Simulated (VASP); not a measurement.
A run of VASP 6.6.1 is set up as follows.

Contents of INCAR:

```
PREC     = Accurate       # precision mode
ENCUT    = 520            # plane-wave cutoff, eV
EDIFF    = 1E-7           # SCF threshold, eV
ISMEAR   = 0              # smearing method
SIGMA    = 0.01           # smearing width, eV
LREAL    = False          # projectors in reciprocal space
LASPH    = True           # aspherical terms in the spheres
NELM     = 80             # most SCF steps
ALGO     = Normal         # electronic algorithm
ISIF     = 2              # what is computed and relaxed
LWAVE    = False          # write WAVECAR
LCHARG   = False          # write CHGCAR
GGA      = PE             # functional
IBRION   = 2              # ionic algorithm
NSW      = 40             # ionic steps
EDIFFG   = -0.005         # ionic threshold
ISYM     = 0
```

KPOINTS

```
Automatic mesh
0
Gamma
  1 1 1
```

File POSCAR:

```
Cl
1.0
   12.0000000000      0.0000000000      0.0000000000
    0.0000000000     12.5000000000      0.0000000000
    0.0000000000      0.0000000000     13.0000000000
Cl
2
Direct
    0.5000000000      0.5000000000      0.4230769200
    0.5000000000      0.5000000000      0.5769230800
```

Potentials or basis: VASP PAW PBE potentials, release 64 (Cl).

The run is started by

```console
$ cat potpaw_PBE.64/Cl/POTCAR > POTCAR
$ mpirun -np 2 vasp_gam > vasp.out
```

(1) What does it give for the energy gained by relaxing?

(2) Predict the band gap on the k mesh.

## Answers

(1) 0.2 meV/atom.

(2) 3.06 eV, direct.

The PBE relaxation behind this (2 atoms in its input) took 2.7 min of wall time on 2 MPI ranks of Intel Xeon Platinum 8488C (Sapphire Rapids). The host was shared, so the time is rough.
